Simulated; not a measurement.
Method: DFT PBE, scalar-relativistic, plane waves, PAW. Settings: cutoff 420 eV, Γ-centred meshes spaced at most about 0.3 Å⁻¹ (2π included), Gaussian smearing. No spin polarisation.

Each guess is relaxed in cell and atoms at zero pressure, on a coarse mesh first where it starts far from rest and then on a converged one. The steps can't lower the symmetry of the start, but it can rise. Energies are static (0 K, no zero-point motion).

Two unrelaxed guesses for ZnCd2S3:

A.

```xyz
12
Lattice="5.9671 -3.4451 0.0000 5.9671 3.4451 0.0000 0.0000 0.0000 6.4932" Properties=species:S:1:pos:R:3 pbc="T T T"
Zn    5.9671    2.2967    0.0000
Zn    5.9671   -2.2967    3.2466
Cd    7.9561   -1.1484    0.0000
Cd    3.9781   -1.1484    0.0000
Cd    3.9781    1.1484    3.2466
Cd    7.9561    1.1484    3.2466
S     7.9561   -1.1484    3.9933
S     3.9781   -1.1484    3.9933
S     5.9671    2.2967    3.9933
S     3.9781    1.1484    0.7467
S     5.9671   -2.2967    0.7467
S     7.9561    1.1484    0.7467
```

B.

```xyz
6
Lattice="-1.9887 1.9887 8.4374 1.9887 -1.9887 8.4374 1.9887 1.9887 -8.4374" Properties=species:S:1:pos:R:3 pbc="T T T"
Zn    0.0000    0.0000    8.4374
Cd    0.0000    0.0000   14.0623
Cd    0.0000    0.0000    2.8125
S     0.0000    1.9887    1.4062
S     1.9887    0.0000    4.2187
S     0.0000    1.9887    7.0313
```

**Question.** Do they relax into the same structure? If not, which is lower?

**Answer.** No. A ends lower, by 11 meV/atom. A: Cmc2_1 at 22.2 Å³/atom → Cmc2_1 at 23.9 Å³/atom; B: I-4m2 at 22.2 Å³/atom → I-4m2 at 23.9 Å³/atom. Counting S atoms around Cd and Zn (those within 1.25 times the shortest such distance or 1.15 times the sum of covalent radii), the end of A and the end of B both have Zn 4, Cd 4. End of A. Conventional cell: a = 12.236 Å, b = 7.066 Å, c = 6.633 Å. Around Zn lie 4 S at 2.36–2.37 Å; Cd has 4 S at 2.56–2.57 Å; around S on a site of symmetry 1 lie 1 Zn at 2.36 Å and 3 Cd at 2.56–2.57 Å; 1 more site not described. End of B. Conventional cell: a = 4.055 Å, c = 17.464 Å. Around Zn lie 4 S at 2.39 Å; Cd has 4 S at 2.55 Å; around S on a site of symmetry -4m2 lie 4 Cd at 2.55 Å; 1 more site not described.

Cells without such a test can be saddle points. Shaken at random and relaxed again, the end of A came back.
